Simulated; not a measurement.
**Energy, volume and coordination in TmGa₃Hg₃As₂N₄**

Level of theory: DFT PBE, scalar-relativistic, plane waves, PAW, and for the lanthanide a 4f-in-core norm-conserving potential. All cells share a 690 eV cutoff and Γ-centred k meshes spaced at most about 0.3 Å⁻¹ (about 0.25 or finer for metals, 2π included). No spin polarisation.

These are static total energies at zero pressure. Rows are sorted by volume; energies count from the lowest form computed. Coordination counts As or N atoms around Ga, Hg and Tm (for each partner element, those within 1.25 times its shortest distance or 1.15 times the sum of covalent radii, where it is the nearest in units of that sum or under 1.3; a plus sign parts groups by distance over the sum of covalent radii; the shortest distance is added where it exceeds 1.18 times the sum of covalent radii; a slash parts the counts of unlike sites).

```
row  form    source  atoms                                coordination  V (Å³/atom)  gap on mesh (eV)  ΔE (meV/atom)
  1    Cm  invented     13           Tm 3, Ga 4, Hg 2+1/3/3 from 3.4 Å         17.8                 0              ?
  2  P3m1  invented     13                          Tm 6, Ga 4, Hg 1/4         17.9                 0             83
  3  Pmm2  invented     13  Tm 4, Ga 4, Hg 2 from 3.1 Å/2 from 3.7 Å/4         18.8                 0              8
  4    P1  invented     13                      Tm 3+2, Ga 3/4, Hg 2/3         19.8                 0             46
  5    P1  invented     13                      Tm 5, Ga 3/4, Hg 1/2/5         20.5                 0              0
  6  P3m1  invented     13                            Tm 3, Ga 3, Hg 2         30.1              1.39             29
```

The cell of row 1:

Space group Cm (No. 8). a = 11.261 Å, b = 3.493 Å, c = 11.886 Å, α = 90.00°, β = 98.08°, γ = 90.00°
```csv
atom,site,symmetry,x,y,z
Tm,2a,m,0.0860,0.5000,0.9117
Ga,2a,m,0.3237,0.0000,0.0414
Ga,2a,m,0.0629,0.0000,0.1560
Ga,2a,m,0.2917,0.5000,0.2535
Hg,2a,m,0.0926,0.0000,0.6836
Hg,2a,m,0.3299,0.5000,0.7839
Hg,2a,m,0.0951,0.5000,0.4331
As,2a,m,0.3082,0.5000,0.5499
As,2a,m,0.3667,0.0000,0.4077
N,2a,m,0.3963,0.0000,0.9053
N,2a,m,0.1458,0.0000,0.0163
N,2a,m,0.3821,0.5000,0.1259
N,2a,m,0.1188,0.5000,0.2317
```

Task: Estimate the missing energy, and say where the row ranks.

Result: 25 meV/atom, which puts it above row 3 and level, within the accuracy, with row 6. Counting As or N atoms around Ga, Hg and Tm, row 1 has Tm 3, Ga 4, Hg 2+1/3/3 from 3.4 Å and the lowest form (row 5) has Tm 5, Ga 3/4, Hg 1/2/5. Row 1 holds As–As chains (shortest 2.58 Å); in the lowest form (row 5) the shortest As–As distance is 3.36 Å.

An observed structure of this formula, if there is one, may be missing.

For metals, differences of a few meV/atom aren't resolved. Weakly bound directions are ill-defined at this level, which has no dispersion term (Pmm2, P3m1 at 30.1 Å³/atom), and this can change margins and order among such cells. These runs have no spin–orbit coupling, which can matter for Hg. Kohn–Sham gaps at this level usually fall short of measured ones. The missing spin–orbit coupling can work the other way here. Cells relaxed within their symmetry can be saddle points. Some types were kept out of the candidates beforehand, so the set may lack a known form.

The lanthanide is trivalent by construction, without f bands, f moments or other valences.
